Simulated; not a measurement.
# Al4W: what a guessed cell relaxes into

The task: take a trial cell of Al4W to zero force and stress.

Method: DFT PBE, scalar-relativistic, plane waves, PAW.

## Step 1: The structure to begin with

The structure is cubic, space group Pm-3m (No. 221). The conventional cell has a = 4.144 Å, b = 4.144 Å, c = 4.144 Å, α = 90.00°, β = 90.00°, γ = 90.00°. Around Al (site symmetry 4/mmm) lie 2 W at 2.07 Å. Al (site symmetry m-3m) is surrounded by 12 Al at 2.93 Å. W (site symmetry m-3m) is surrounded by 6 Al at 2.07 Å.

Coordinates:

```
CELL_PARAMETERS angstrom
4.14396 0.00000 0.00000
0.00000 4.14396 0.00000
0.00000 0.00000 4.14396
ATOMIC_POSITIONS crystal
Al 0.00000 0.50000 0.50000
Al 0.50000 0.50000 0.00000
Al 0.50000 0.00000 0.50000
Al 0.00000 0.00000 0.00000
W 0.50000 0.50000 0.50000
```

A structure generator made this guess: species swapped into a database cell of Fe4N (Pm-3m, No. 221), with Al on the Fe sites and W on the N sites. The dimensions are guesses.

## Step 2: A first look at the guess

File input.yaml:

```yaml
crystal:
  lattice:
    - [4.14395597, 0.0, 0.0]
    - [0.0, 4.14395597, 0.0]
    - [0.0, 0.0, 4.14395597]
  atoms:
    - { symbol: Al, position: [0.0, 0.5, 0.5] }
    - { symbol: Al, position: [0.5, 0.5, 0.0] }
    - { symbol: Al, position: [0.5, 0.0, 0.5] }
    - { symbol: Al, position: [0.0, 0.0, 0.0] }
    - { symbol: W, position: [0.5, 0.5, 0.5] }
basis:
  ecutwfc: 420
kpoints:
  mp_grid: { grid: [4, 4, 4] }
hamiltonian:
  xc: pbe
scf:
  occupations: { method: gaussian, width: 0.1 }
  lower_state_search: "off"
output:
  forces: true
  stress: true
  eigenvalues: true
```

On the command line:

```
dft run input.yaml --threads 1 --pin off --max-ram 2560MiB --backend cpu --events-out ev --progress --plain --runs-dir out
```

Output, shortened:

```text
[...]
SCF converged after 7 iterations
Free energy (F): -12523.436368 eV
[...]
E sigma→0 (E₀):  -12523.430755 eV
Entropy (-TS):   -0.011227 eV (-2.245 meV/atom)
Fermi energy:    12.121920 eV
[...]
--- Forces (eV/Å), atoms counted from 1 ---
  atom   1  Al     0.00000000     0.00000000    -0.00000000
  atom   2  Al    -0.00000000    -0.00000000     0.00000000
  atom   3  Al    -0.00000000     0.00000000     0.00000000
  atom   4  Al    -0.00000000     0.00000000    -0.00000000
  atom   5  W      0.00000000     0.00000000     0.00000000
[...]
--- Stress (GPa, compression-positive) ---
       74.910792       0.000000       0.000000
        0.000000      74.910792       0.000000
        0.000000       0.000000      74.910792
  P = ⅓ Tr σ = 74.9108 GPa (749.108 kbar)
--- Band table (eV; the first three rows and the last of 10) ---
  k-point 0: bands = ["-59.6722", "-24.6078", "-24.6078", "-24.6078", "1.1556", "7.1807", "7.1807", "9.6837", "9.6837", "9.6837", "10.2380", "10.2380", "10.2380", "11.0367", "14.6911", "14.6911", "16.7711", "16.7711"]
[...]
```

Wall time 0.95 s (1 thread of Arm Neoverse V2, shared host); peak memory 0.29 GiB.

The probe gives pressure 74.9 GPa, largest force 0.00 eV/Å, gap on this mesh none (metal). A cheap, loose relaxation comes first.

## Step 3: Coarse relaxation

Edit input.yaml of step 2 so:

```diff
@@ -24 +24,6 @@
   eigenvalues: true
+relax:
+  adjacent_minimum: "off"
+  f_tol: 0.04
+  max_steps: 70
+  cell: { stress_tol: 0.4 }
```

On the command line:

```
dft run input.yaml --threads 1 --pin off --max-ram 2560MiB --backend cpu --events-out ev --progress --plain --runs-dir out
```

Output:

```text
Warning: RAYON_NUM_THREADS=1 ignored (pool sized by the plan → 1); use --threads N
Engine: dft, aarch64-unknown-linux-gnu
Pseudopotentials: kind: paw
Pseudopotential: Al, paw, valence charge 3, recommended cutoff 420 eV (normal), Al.paw
Pseudopotential: W, paw, valence charge 14, recommended cutoff 420 eV (normal), W.paw
Functional definition: PBE
  parameter kappa = 0.804
  parameter beta = 0.06672455060314922
  exchange = pbe_x(kappa = kappa, mu = beta*pi^2/3)
  correlation = pbe_c(beta = beta)
Crystal: 5 atoms, lattice volume = 71.162 Å³
Basis set: ecut = 420 eV, 1357 PW (Γ), exchange–correlation on 60×60×60 points (8 copies of the dense FFT grid, shifted against one another)
Bands: 18, of which v1, the nominal top of the filled ones, is band 13 counted from 1 (12 counted from 0)
Symmetry: 48 space group operations
Space group: Pm-3m (ITA 221), of the structure as read, at distance tolerance 4.1e-5 Å
k-points: 10 of 64
Non-local potential: Al, projectors of the file, l = 0: 2, l = 1: 2, l = 2: 1
Non-local potential: W, projectors of the file, l = 0: 3, l = 1: 2, l = 2: 2, l = 3: 1
PAW form: soft (Blöchl's): semilocal exchange-correlation on the pseudo side does not see the compensation charge
PAW one-centre angular grid: Al, 110 points (default); XC on 64 Gauss nodes
PAW one-centre angular grid: W, 590 points (default); XC on 64 Gauss nodes
Initial density: superposition of atomic densities (neutral atoms: chi_scale 0, normalization atom), corrected by the library's trained network
Initial wavefunctions: pseudopotential atomic-orbital guess
Functional: x = pbe(κ = 0.804, μ = 0.2195149727645171), c = pbe(β = 0.06672455060314922)
SCF iter   1: F=—  HF=-12523.463400 eV  |F-HF|=—  |Δ(HF+E_count)|=         —  Δρ=8.36e-3  dr2=1.02e-1  ethr=1.77e-3  ⟨swp⟩=7.0  Hψ=1056  notcnv=0
preconditioner: auto → Kerker (q_TF=auto, 2.307 Å⁻¹)  [metal: Δε(μ)=0.051 eV  Ē_g=6.782 eV  σ=0.100 eV  W_gap=0.28  n_scr=18 (ndim 8)  ℏωp=18.7 eV  f_vac=0.000  D(μ)=3.00/eV (n_scr^D=26)]
SCF iter   2: F=—  HF=-12523.445381 eV  |F-HF|=—  |Δ(HF+E_count)|=   1.80e-2  Δρ=4.73e-3  dr2=2.79e-2  ethr=3.94e-4  ⟨swp⟩=1.0  Hψ=260  notcnv=0
SCF iter   3: F=—  HF=-12523.437161 eV  |F-HF|=—  |Δ(HF+E_count)|=   8.22e-3  Δρ=1.03e-3  dr2=1.71e-3  ethr=1.07e-4  ⟨swp⟩=2.6  Hψ=291  notcnv=0
SCF iter   4: F=—  HF=-12523.436728 eV  |F-HF|=—  |Δ(HF+E_count)|=   4.34e-4  Δρ=3.44e-4  dr2=9.11e-5  ethr=6.58e-6  ⟨swp⟩=2.3  Hψ=244  notcnv=0
SCF iter   5: F=—  HF=-12523.436369 eV  |F-HF|=—  |Δ(HF+E_count)|=   3.59e-4  Δρ=5.63e-5  dr2=3.68e-6  ethr=3.50e-7  ⟨swp⟩=2.5  Hψ=267  notcnv=0
SCF iter   6: F=—  HF=-12523.436368 eV  |F-HF|=—  |Δ(HF+E_count)|=   4.16e-7  Δρ=1.11e-5  dr2=1.13e-7  ethr=1.41e-8  ⟨swp⟩=1.9  Hψ=239  notcnv=0
SCF iter   7: F=-12523.436368 eV  HF=-12523.436368 eV  |F-HF|=2.05e-9  |Δ(HF+E_count)|=   7.15e-9  Δρ=2.12e-6  dr2=4.91e-9  ethr=3.85e-10  ⟨swp⟩=6.9  Hψ=809  notcnv=0
SCF 1 converged in 7 iterations: F = -12523.436368 eV  dr2 = 4.91e-9
relax step   1: F+E_penalty+E_count = -12523.43636822 eV  Δ(F+E_penalty+E_count) = +0.000e0 eV  max|allowed force component| = 3.516e-29 eV/Å  Δτ_max = 0.0000 Å  P = +74.911 GPa  Ω = 71.162 Å³  (7 SCF iters, dr2 threshold 1.00e-7 eV, accepted)
Crystal: 5 atoms, lattice volume = 82.085 Å³
Basis set: ecut = 420 eV, 1575 PW (Γ), exchange–correlation on 60×60×60 points (8 copies of the dense FFT grid, shifted against one another)
Initial density: handed on by an earlier stage of this run
Initial wavefunctions: those handed on with the density
SCF iter   1: F=—  HF=-12527.552530 eV  |F-HF|=—  |Δ(HF+E_count)|=         —  Δρ=2.37e-2  dr2=1.50e0  ethr=3.10e-3  ⟨swp⟩=6.2  Hψ=938  notcnv=0
preconditioner: auto → Kerker (q_TF=auto, 2.253 Å⁻¹)  [metal: Δε(μ)=0.163 eV  Ē_g=5.914 eV  σ=0.100 eV  W_gap=0.49  n_scr=18 (ndim 8)  ℏωp=17.4 eV  f_vac=0.000  D(μ)=3.24/eV (n_scr^D=26)]
SCF iter   2: F=—  HF=-12527.285127 eV  |F-HF|=—  |Δ(HF+E_count)|=   2.67e-1  Δρ=7.38e-3  dr2=9.77e-2  ethr=3.10e-3  ⟨swp⟩=2.5  Hψ=336  notcnv=0  defer=2
preconditioner: auto → Resta (q_TF=auto, 2.253 Å⁻¹)  ε∞=9.4  [insulator: Δε(μ)=0.193 eV  Ē_g=5.997 eV  σ=0.100 eV  W_gap=0.60  n_scr=18 (ndim 8)  ℏωp=17.4 eV  f_vac=0.000  D(μ)=3.83/eV (n_scr^D=32)  ε∞_Penn≈9.4]
SCF iter   3: F=—  HF=-12527.261150 eV  |F-HF|=—  |Δ(HF+E_count)|=   2.40e-2  Δρ=2.76e-3  dr2=7.99e-3  ethr=3.76e-4  ⟨swp⟩=1.5  Hψ=202  notcnv=0  defer=4
SCF iter   4: F=—  HF=-12527.258679 eV  |F-HF|=—  |Δ(HF+E_count)|=   2.47e-3  Δρ=5.26e-4  dr2=2.31e-4  ethr=3.07e-5  ⟨swp⟩=2.4  Hψ=313  notcnv=0  defer=4
SCF iter   5: F=—  HF=-12527.258683 eV  |F-HF|=—  |Δ(HF+E_count)|=   4.05e-6  Δρ=9.95e-5  dr2=1.18e-5  ethr=8.90e-7  ⟨swp⟩=2.1  Hψ=277  notcnv=0  defer=4
SCF iter   6: F=-12527.258685 eV  HF=-12527.258685 eV  |F-HF|=1.41e-7  |Δ(HF+E_count)|=   1.53e-6  Δρ=1.77e-5  dr2=4.23e-7  ethr=1.92e-9  ⟨swp⟩=5.4  Hψ=929  notcnv=0
SCF 2 converged in 6 iterations: F = -12527.258685 eV  dr2 = 4.23e-7
relax step   2: F+E_penalty+E_count = -12527.25868464 eV  Δ(F+E_penalty+E_count) = -3.822e0 eV  max|allowed force component| = 5.049e-30 eV/Å  Δτ_max = 0.0000 Å  P = +40.400 GPa  Ω = 82.085 Å³  energy of the carried Pulay correction = -3.979e-3 eV  (6 SCF iters, dr2 threshold 5.00e-7 eV, accepted)
Crystal: 5 atoms, lattice volume = 94.072 Å³
Basis set: ecut = 420 eV, 1839 PW (Γ), exchange–correlation on 60×60×60 points (8 copies of the dense FFT grid, shifted against one another)
SCF iter   1: F=—  HF=-12529.723544 eV  |F-HF|=—  |Δ(HF+E_count)|=         —  Δρ=2.47e-2  dr2=2.11e0  ethr=3.10e-3  ⟨swp⟩=5.5  Hψ=893  notcnv=0
preconditioner: auto → Kerker (q_TF=auto, 2.202 Å⁻¹)  [metal: Δε(μ)=0.045 eV  Ē_g=5.411 eV  σ=0.100 eV  W_gap=0.24  n_scr=18 (ndim 8)  ℏωp=16.2 eV  f_vac=0.000  D(μ)=6.09/eV (n_scr^D=80)]
SCF iter   2: F=—  HF=-12529.413876 eV  |F-HF|=—  |Δ(HF+E_count)|=   3.10e-1  Δρ=6.42e-3  dr2=4.92e-2  ethr=3.10e-3  ⟨swp⟩=2.3  Hψ=343  notcnv=0  defer=3
preconditioner: auto → Resta (q_TF=auto, 2.202 Å⁻¹)  ε∞=9.7  [insulator: Δε(μ)=0.108 eV  Ē_g=5.500 eV  σ=0.100 eV  W_gap=0.53  n_scr=18 (ndim 8)  ℏωp=16.2 eV  f_vac=0.000  D(μ)=5.28/eV (n_scr^D=56)  ε∞_Penn≈9.7]
SCF iter   3: F=—  HF=-12529.400333 eV  |F-HF|=—  |Δ(HF+E_count)|=   1.35e-2  Δρ=3.10e-3  dr2=1.25e-2  ethr=1.89e-4  ⟨swp⟩=1.9  Hψ=253  notcnv=0  defer=4
SCF iter   4: F=—  HF=-12529.396759 eV  |F-HF|=—  |Δ(HF+E_count)|=   3.57e-3  Δρ=5.24e-4  dr2=3.08e-4  ethr=4.79e-5  ⟨swp⟩=2.5  Hψ=313  notcnv=0  defer=4
SCF iter   5: F=—  HF=-12529.397099 eV  |F-HF|=—  |Δ(HF+E_count)|=   3.40e-4  Δρ=1.20e-4  dr2=2.47e-5  ethr=1.18e-6  ⟨swp⟩=2.6  Hψ=265  notcnv=0  defer=4
SCF iter   6: F=—  HF=-12529.397102 eV  |F-HF|=—  |Δ(HF+E_count)|=   3.00e-6  Δρ=2.90e-5  dr2=1.99e-6  ethr=9.48e-8  ⟨swp⟩=2.3  Hψ=248  notcnv=0  defer=4
SCF iter   7: F=-12529.397102 eV  HF=-12529.397102 eV  |F-HF|=1.44e-8  |Δ(HF+E_count)|=   2.66e-7  Δρ=3.87e-6  dr2=2.75e-8  ethr=1.92e-9  ⟨swp⟩=6.2  Hψ=823  notcnv=0
SCF 3 converged in 7 iterations: F = -12529.397102 eV  dr2 = 2.75e-8
relax step   3: F+E_penalty+E_count = -12529.39710174 eV  Δ(F+E_penalty+E_count) = -2.138e0 eV  max|allowed force component| = 6.566e-29 eV/Å  Δτ_max = 0.0000 Å  P = +19.111 GPa  Ω = 94.072 Å³  energy of the carried Pulay correction = -7.746e-3 eV  (7 SCF iters, dr2 threshold 5.00e-7 eV, accepted)
[... 11 lines left out ...]
relax step   4: F+E_penalty+E_count = -12530.39086734 eV  Δ(F+E_penalty+E_count) = -9.938e-1 eV  max|allowed force component| = 3.474e-30 eV/Å  Δτ_max = 0.0000 Å  P = +6.512 GPa  Ω = 107.173 Å³  energy of the carried Pulay correction = -1.130e-2 eV  (7 SCF iters, dr2 threshold 5.00e-7 eV, accepted)
[... 11 lines left out ...]
relax step   5: F+E_penalty+E_count = -12530.56140074 eV  Δ(F+E_penalty+E_count) = -1.705e-1 eV  max|allowed force component| = 6.053e-29 eV/Å  Δτ_max = 0.0000 Å  P = -1.870 GPa  Ω = 120.726 Å³  energy of the carried Pulay correction = -1.448e-2 eV  (7 SCF iters, dr2 threshold 5.00e-7 eV, accepted)
[... 12 lines left out ...]
relax step   6: F+E_penalty+E_count = -12530.58431401 eV  Δ(F+E_penalty+E_count) = -2.291e-2 eV  max|allowed force component| = 7.563e-30 eV/Å  Δτ_max = 0.0000 Å  P = +0.016 GPa  Ω = 117.068 Å³  energy of the carried Pulay correction = -1.366e-2 eV  (6 SCF iters, dr2 threshold 5.00e-7 eV, accepted)
[... 11 lines left out ...]
relax step   7: F+E_penalty+E_count = -12530.71768027 eV  Δ(F+E_penalty+E_count) = -1.334e-1 eV  max|allowed force component| = 1.082e-29 eV/Å  Δτ_max = 0.0000 Å  P = +1.204 GPa  Ω = 117.068 Å³  stress off target by 1.20e0 GPa  SCF on the basis re-selected at this cell (its energy is not comparable with the rows above)  (6 SCF iters)
[... 13 lines left out ...]
relax step   8: F+E_penalty+E_count = -12530.72612049 eV  Δ(F+E_penalty+E_count) = -8.440e-3 eV  max|allowed force component| = 3.274e-30 eV/Å  Δτ_max = 0.0000 Å  P = +0.141 GPa  Ω = 119.261 Å³  energy of the carried Pulay correction = -5.263e-4 eV  (6 SCF iters, dr2 threshold 5.00e-7 eV, accepted)
iter 1 solved again at ethr=6.82e-8 eV; its pass at ethr=3.10e-3 eV (dr2=1.77e-5 eV) is discarded
SCF iter   1: F=—  HF=-12530.726600 eV  |F-HF|=—  |Δ(HF+E_count)|=         —  Δρ=6.13e-5  dr2=1.67e-7  ethr=6.82e-8  ⟨swp⟩=3.1  Hψ=1444  notcnv=0
preconditioner: auto → Resta (q_TF=auto, 2.117 Å⁻¹)  ε∞=10.3  [insulator: Δε(μ)=0.172 eV  Ē_g=4.719 eV  σ=0.100 eV  W_gap=0.54  n_scr=18 (ndim 8)  ℏωp=14.4 eV  f_vac=0.000  D(μ)=3.44/eV (n_scr^D=26)  ε∞_Penn≈10.3]
SCF iter   2: F=—  HF=-12530.726636 eV  |F-HF|=—  |Δ(HF+E_count)|=   3.63e-5  Δρ=3.11e-5  dr2=4.32e-8  ethr=6.41e-10  ⟨swp⟩=2.0  Hψ=274  notcnv=0
iter 3 did not close the SCF: its close was put off for the readings that it lacked (scf_convergence_deferred on its scf_iter line)
SCF iter   3: F=-12530.726645 eV  HF=-12530.726645 eV  |F-HF|=6.23e-8  |Δ(HF+E_count)|=   9.49e-6  Δρ=2.65e-6  dr2=8.90e-10  ethr=1.66e-10  ⟨swp⟩=2.7  Hψ=323  notcnv=0
iter 4 did not close the SCF: its close was put off for the readings that it lacked (scf_convergence_deferred on its scf_iter line)
SCF iter   4: F=-12530.726645 eV  HF=-12530.726645 eV  |F-HF|=8.00e-11  |Δ(HF+E_count)|=   6.23e-8  Δρ=4.05e-7  dr2=1.86e-10  ethr=3.42e-12  ⟨swp⟩=2.1  Hψ=265  notcnv=0
iter 5 did not close the SCF: its close was put off for the readings that it lacked (scf_convergence_deferred on its scf_iter line)
SCF iter   5: F=-12530.726645 eV  HF=-12530.726645 eV  |F-HF|=2.36e-11  |Δ(HF+E_count)|=  8.37e-11  Δρ=8.24e-8  dr2=9.55e-12  ethr=1.00e-12  ⟨swp⟩=2.3  Hψ=252  notcnv=0
SCF iter   6: F=-12530.726645 eV  HF=-12530.726645 eV  |F-HF|=3.64e-12  |Δ(HF+E_count)|=  2.18e-11  Δρ=3.38e-8  dr2=1.26e-12  ethr=1.00e-12  ⟨swp⟩=1.7  Hψ=478  notcnv=0
SCF 9 converged in 6 iterations: F = -12530.726645 eV  dr2 = 1.26e-12
relax step   9: F+E_penalty+E_count = -12530.72664549 eV  Δ(F+E_penalty+E_count) = -5.250e-4 eV  max|allowed force component| = 1.760e-29 eV/Å  Δτ_max = 0.0000 Å  P = +0.140 GPa  Ω = 119.261 Å³  stress off target by 1.40e-1 GPa  SCF on the basis re-selected at this cell (its energy is not comparable with the rows above)  (6 SCF iters)
basis re-selected at this cell: Δ(F+E_penalty+E_count) = -5.250e-4 eV, ΔP = -0.000 GPa vs the last step (what re-selecting the basis moved, of the pressure what is left beyond the Pulay correction that the steps carried, after the strain that the cell walked since its last selection, with what the two solves' SCF thresholds leave and, on support functions, any second-order correction that the steps lacked; it is no measure of the basis error at this ecutwfc). This SCF's stress stands 1.40e-1 GPa from its target on what of the cell is left free (relax.cell.stress_tol is 4.00e-1 GPa) and its largest allowed force component is 1.76e-29 eV/Å (relax.f_tol is 4.00e-2 eV/Å): within both
SCF converged after 6 iterations
Free energy (F): -12530.726645 eV
Harris-Foulkes:  -12530.726645 eV  (|F-HF|=3.64e-12)
Internal energy: -12530.709458 eV  (E = F + TS)
E sigma→0 (E₀):  -12530.718052 eV
Entropy (-TS):   -0.017188 eV (-3.438 meV/atom)
Fermi energy:    5.553739 eV
--- Per-component energies (eV) ---
  E_band       = -264.347482
  E_kinetic    = 530.270199
  E_local      = -1781.759986  (includes V_loc(G=0)·N_el)
  E_nonlocal   = 48.893036
  E_hartree    = 711.833208
  E_xc         = -418.396955
  E_vxc        = -344.527637  (∫ρ·V_xc dr)
  E_paw        = -10432.806598  (= ΣΔE_a)
  E_vpaw       = -140.889453  (= ΣTr[D̂ρ^β])
  E_aug_tail   = -0.000066  (compensation charges beyond the density's cutoff)
  E_ewald      = -1188.742296
  E_smearing   = -0.017188  (= −TS)
  E_closure    = 0.000000  (closes the sum)
  Σ components = -12530.726645   (vs F -12530.726645, Δ=0.00e0)
--- Forces (eV/Å), atoms counted from 1 ---
  atom   1  Al     0.00000000    -0.00000000    -0.00000000
  atom   2  Al    -0.00000000    -0.00000000     0.00000000
  atom   3  Al    -0.00000000     0.00000000    -0.00000000
  atom   4  Al     0.00000000     0.00000000    -0.00000000
  atom   5  W      0.00000000    -0.00000000    -0.00000000
  max |Σ_I F_I| component: 2.24e-29 eV/Å
--- Stress (GPa, compression-positive) ---
        0.140311      -0.000000       0.000000
       -0.000000       0.140311       0.000000
        0.000000       0.000000       0.140311
  P = ⅓ Tr σ = 0.1403 GPa (1.403 kbar)
--- Band table (eV; the first three rows and the last of 10) ---
  k-point 0: bands = ["-66.6461", "-31.0432", "-31.0432", "-31.0432", "-2.1626", "2.0533", "2.0533", "3.3923", "4.4111", "4.4111", "4.4111", "5.5624", "5.5624", "5.5624", "8.6740", "8.6740", "9.3857", "9.3857"]
  k-point 1: bands = ["-66.6460", "-31.0455", "-31.0432", "-31.0432", "-1.7722", "1.2063", "2.1580", "3.1234", "4.3624", "4.3624", "5.3200", "5.6070", "5.6365", "5.6365", "7.6829", "7.7109", "8.7607", "8.7607"]
  k-point 2: bands = ["-66.6459", "-31.0479", "-31.0432", "-31.0432", "-0.9615", "-0.1255", "2.2740", "4.1617", "4.3020", "4.3020", "4.5414", "5.6533", "5.7803", "5.7803", "7.0651", "7.1311", "8.1855", "8.1855"]
  k-point 9: bands = ["-66.6457", "-31.0480", "-31.0480", "-31.0480", "1.9494", "2.1612", "2.2648", "2.2648", "2.2648", "2.7341", "2.7341", "2.7341", "4.6161", "4.6161", "7.8309", "7.8309", "7.8309", "12.8425"]
--- Relaxed structure (7 steps of the walk, 7 accepted, 2 SCFs on fresh bases) ---
  F+E_penalty+E_count = -12530.72664549 eV   max|allowed force component| = 1.760e-29 eV/Å   (the final SCF, on the basis selected at the relaxed cell)
  cell:  # Å, volume = 119.2608 Å³
    - [4.922275300269909, -8.348204146959777e-34, 6.355568816477878e-33]
    - [-3.916308325715554e-33, 4.922275300269909, 2.5679065925163143e-34]
    - [6.869150134981141e-33, 2.5679065925163143e-34, 4.922275300269909]
  atoms:
    - { symbol: Al, position: [-1.2345091144514724e-36, 0.5, 0.5] }
    - { symbol: Al, position: [0.5, 0.5, 1.2103030533311043e-37] }
    - { symbol: Al, position: [0.5, -3.4977758242419635e-36, 0.5] }
    - { symbol: Al, position: [3.122581877571945e-36, 3.751939464131129e-37, 3.6309091602922628e-37] }
    - { symbol: W, position: [0.5, 0.5, 0.5] }
```

It took 9.7 s on 1 thread of Arm Neoverse V2, shared host; peak memory 0.34 GiB.

Step by step:

```csv
step,E - E(step 1) (eV/cell),largest force component (eV/Å),pressure (GPa),volume (Å³)
1,0.0000,0.0000,74.91,71.16
2,-3.8223,0.0000,40.40,82.08
3,-5.9607,0.0000,19.11,94.07
4,-6.9545,0.0000,6.51,107.17
5,-7.1250,0.0000,-1.87,120.73
6,-7.1479,0.0000,0.02,117.07
7,-7.2813,0.0000,1.20,117.07
8,-7.2898,0.0000,0.14,119.26
9,-7.2903,0.0000,0.14,119.26
```

Step 1 is the start. Steps 7, 9 each repeat the geometry before them on a plane-wave basis chosen anew, so the energy can jump there without any move.

|  | before | after | change |
| --- | --- | --- | --- |
| a (Å) | 4.144 | 4.922 | +18.8 % |
| b (Å) | 4.144 | 4.922 | +18.8 % |
| c (Å) | 4.144 | 4.922 | +18.8 % |
| volume (Å³/atom) | 14.23 | 23.85 | +67.6 % |
| shortest distance (Å) | 2.072 | 2.461 | +18.8 % |
| space group (0.01 Å) | Pm-3m | Pm-3m | same |

Forces and stress were held to the start's 48 operations: a distortion of lower symmetry was not tested.

(Continued in part 2 of 2.)
